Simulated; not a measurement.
input.yaml

```yaml
crystal:
  lattice:
    - [2.7254121587, 0.0, 0.0]
    - [-1.3627060793, 2.3602761652, 0.0]
    - [0.0, 0.0, 4.3923511907]
  atoms:
    - { symbol: Rh, position: [0.3333333333, 0.6666666667, 0.25] }
    - { symbol: Rh, position: [0.6666666667, 0.3333333333, 0.75] }
hamiltonian:
  xc: pbe
  pseudopotentials:
    kind: paw
    paw:
      Rh: "pseudopotentials/Rh.paw"
basis:
  ecutwfc: 420
  fft_grid_basis: typed
kpoints:
  mp_grid: { grid: [7, 7, 4], shift: [0, 0, 0] }
magnetization:
  spin_polarized: false
scf:
  occupations: { method: fermi_dirac, width: 0.1 }
```

Terminal output

```
Engine: dft, aarch64-unknown-linux-gnu
Pseudopotentials: kind: paw
Pseudopotential: Rh, paw, valence charge 17, recommended cutoff 420 eV (normal) 
Functional definition: PBE
  parameter kappa = 0.804
  parameter beta = 0.06672455060314922
  exchange = pbe_x(kappa = kappa, mu = beta*pi^2/3)
  correlation = pbe_c(beta = beta)
Crystal: 2 atoms, lattice volume = 28.255 Å³
Basis set: ecut = 420 eV, 549 PW (Γ)
Bands: 21, of which v1, the nominal top of the filled ones, is band 17 counted from 1 (16 counted from 0)
Symmetry: 24 space group operations
Space group: P63/mmc (ITA 194), of the structure as read, at distance tolerance 3.0e-5 Å
k-points: 24 of 196
Non-local potential: Rh, projectors of the file, l = 0: 3, l = 1: 2, l = 2: 2, l = 3: 1
PAW form: soft (Blöchl's): semilocal exchange-correlation on the pseudo side does not see the compensation charge
PAW one-centre angular grid: Rh, 590 points (default); XC on 64 Gauss nodes
Initial density: superposition of atomic densities (neutral atoms: chi_scale 0, normalization atom), corrected by the library's trained network
Initial wavefunctions: pseudopotential atomic-orbital guess
Functional: x = pbe(κ = 0.804, μ = 0.2195149727645171), c = pbe(β = 0.06672455060314922)
SCF iter   1: F=—  HF=-12805.812710 eV  |F-HF|=—  |Δ(HF+E_count)|=         —  Δρ=8.62e-3  dr2=4.47e-3  ethr=1.77e-3  ⟨swp⟩=4.7  Hψ=1948  notcnv=0
SCF iter   2: F=—  HF=-12805.814675 eV  |F-HF|=—  |Δ(HF+E_count)|=   1.96e-3  Δρ=4.20e-3  dr2=1.10e-3  ethr=1.31e-5  ⟨swp⟩=2.0  Hψ=897  notcnv=0
SCF iter   3: F=—  HF=-12805.815145 eV  |F-HF|=—  |Δ(HF+E_count)|=   4.70e-4  Δρ=6.10e-4  dr2=4.02e-5  ethr=3.24e-6  ⟨swp⟩=2.3  Hψ=760  notcnv=0
SCF iter   4: F=—  HF=-12805.815165 eV  |F-HF|=—  |Δ(HF+E_count)|=   1.98e-5  Δρ=2.18e-4  dr2=7.41e-6  ethr=1.18e-7  ⟨swp⟩=2.0  Hψ=863  notcnv=0
SCF iter   5: F=—  HF=-12805.815165 eV  |F-HF|=—  |Δ(HF+E_count)|=   2.71e-7  Δρ=2.82e-5  dr2=1.45e-7  ethr=2.18e-8  ⟨swp⟩=2.2  Hψ=773  notcnv=0
SCF iter   6: F=-12805.815165 eV  HF=-12805.815165 eV  |F-HF|=1.44e-10  |Δ(HF+E_count)|=   8.17e-9  Δρ=2.44e-6  dr2=5.08e-10  ethr=2.94e-10  ⟨swp⟩=2.0  Hψ=1016  notcnv=0
SCF 1 converged in 6 iterations: F = -12805.815165 eV  dr2 = 5.08e-10
SCF converged after 6 iterations
Free energy (F): -12805.815165 eV
Harris-Foulkes:  -12805.815165 eV  (|F-HF|=1.44e-10)
Internal energy: -12805.728670 eV  (E = F + TS)
E sigma→0 (E₀):  -12805.771917 eV
Entropy (-TS):   -0.086495 eV (-43.248 meV/atom)
Fermi energy:    21.720626 eV
--- Per-component energies (eV) ---
  E_band       = -192.617081
  E_kinetic    = 1145.471872
  E_local      = -3194.530575  (includes V_loc(G=0)·N_el)
  E_nonlocal   = 709.238080
  E_hartree    = 1122.940446
  E_xc         = -443.376874
  E_vxc        = -556.564706  (∫ρ·V_xc dr)
  E_paw        = -7173.772193  (= ΣΔE_a)
  E_vpaw       = -542.115309  (= ΣTr[D̂ρ^β])
  E_aug_tail   = 0.001735  (compensation charges beyond the density's cutoff)
  E_ewald      = -4971.701162
  E_smearing   = -0.086495  (= −TS)
  E_closure    = 0.000000  (closes the sum)
  Σ components = -12805.815165   (vs F -12805.815165, Δ=0.00e0)
```

Command:

```sh
dft run input.yaml --threads 4 --pin off --max-ram 8192MiB --backend cpu --events-out ev --progress --plain --runs-dir out
```

On 4 threads of Arm Neoverse V2 (shared host) this took about 0.23 s of wall time and 0.58 s of CPU time, with 0.26 GiB at the peak.
